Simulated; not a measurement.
This TaO structure is the end of a relaxation. The cell was relaxed from a distorted copy of a database structure.

Computed with DFT PBE, scalar-relativistic, plane waves, PAW. Cutoff 420 eV, Γ-centred mesh, Gaussian smearing, no spin polarisation.

```yaml
crystal:
  lattice:
    - [3.15787, 0.00000, 0.00000]
    - [0.00000, 3.51204, 0.00000]
    - [0.00000, 0.00000, 4.68350]
  atoms:
    - { symbol: Ta, position: [0.00000, 0.00000, 0.77619] }
    - { symbol: Ta, position: [0.50000, 0.50000, 0.22381] }
    - { symbol: O, position: [0.00000, 0.50000, 0.54132] }
    - { symbol: O, position: [0.50000, 0.00000, 0.45868] }
```

Formation energies are uncorrected and refer to the elements' standard structures at the same level (O₂ as a molecule).

Problem. Find its symmetry and describe it.

Solution. Pmmn (No. 59). Conventional cell: a = 3.158 Å, b = 3.512 Å, c = 4.684 Å. Ta is surrounded by 4 O at 2.07–2.17 Å; O has 4 Ta at 2.07–2.17 Å and 4 O at 2.39 Å.

Problem. What is its formation energy per atom?

Solution. −1.56 eV/atom. It lies below the elements, which doesn't yet make it stable against other compounds or structures.

Problem. Is it a metal?

Solution. Yes, bands cross the Fermi level on the 14×14×10 mesh.

The last run used a 14×14×10 mesh (in the run's order of axes) for its 4-atom cell and Gaussian smearing of 0.10 eV. These runs have no spin–orbit coupling, which can matter for Ta. A structure relaxed within its symmetry needn't be a true minimum.

Wall times with 4 atoms in the input, where recorded: PBE single point (3 runs), 3.2 to 14 s each; PBE cell relaxation (3 runs), 15 s to 3 min each. They ran on one thread of Intel Xeon at 2.7 GHz. Launch command: `dft run input.yaml --threads 1 --pin off --max-ram 2560MiB --backend cpu --events-out ev --progress --plain --runs-dir out`. This isn't a like-for-like benchmark. The hosts were shared with other jobs. The program was a development build.
